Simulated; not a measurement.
All numbers below come from an electronic-structure code, DFT PBE+D3(BJ), scalar-relativistic, plane waves, PAW. Settings: cutoff 420 eV, Γ-centred meshes spaced at most about 0.3 Å⁻¹, and about 0.25 Å⁻¹ or finer for metals (2π included), Gaussian smearing. No spin polarisation.

All energies are static (0 K, no zero-point motion).

Two forms of BC were relaxed alike.

1.

Space group P6_3/mmc (No. 194). a = 2.722 Å, b = 2.722 Å, c = 4.647 Å, α = 90.00°, β = 90.00°, γ = 120.00°
```csv
atom,site,symmetry,x,y,z
B,2d,-6m2,0.3333,0.6667,0.7500
C,2c,-6m2,0.6667,0.3333,0.7500
```

2.

Space group P-6m2 (No. 187). a = 2.714 Å, b = 2.714 Å, c = 2.382 Å, α = 90.00°, β = 90.00°, γ = 120.00°
```json
{"atom": "B", "site": "1e", "symmetry": "-6m2", "x": "0.6667", "y": "0.3333", "z": "0.0000"}
{"atom": "C", "site": "1a", "symmetry": "-6m2", "x": "0.0000", "y": "0.0000", "z": "0.0000"}
```

**Question.** Which would you expect to be lower, and how large is the difference?

**Answer.** They are level within the accuracy (under 1 meV/atom apart). Cell 1 has space group P6_3/mmc (No. 194), 7.5 Å³/atom and no gap on its mesh; cell 2 has space group P-6m2 (No. 187), 7.6 Å³/atom and no gap. Counting C atoms around B (those within 1.25 times the shortest such distance or 1.15 times the sum of covalent radii, 1.27 where that leaves under three), cell 1 and cell 2 both have B 3. Even the lower one lies +0.45 eV/atom against the reference forms of the elements (uncorrected), so neither is stable at this level. Both come from invented guesses. The lowest form computed isn't among them: it has space group C2/m (No. 12), 7.6 Å³/atom and lies 145 meV/atom below the best shown.

For metals, differences of a few meV/atom aren't resolved. In P-6m2 an odd number of electrons in the primitive cell allows no gap without spin; a larger cell or a magnetic state could open one. Cells relaxed within their symmetry can be saddle points. Some structure types and database cells were kept out of the candidates from the start, so a known form may be missing.
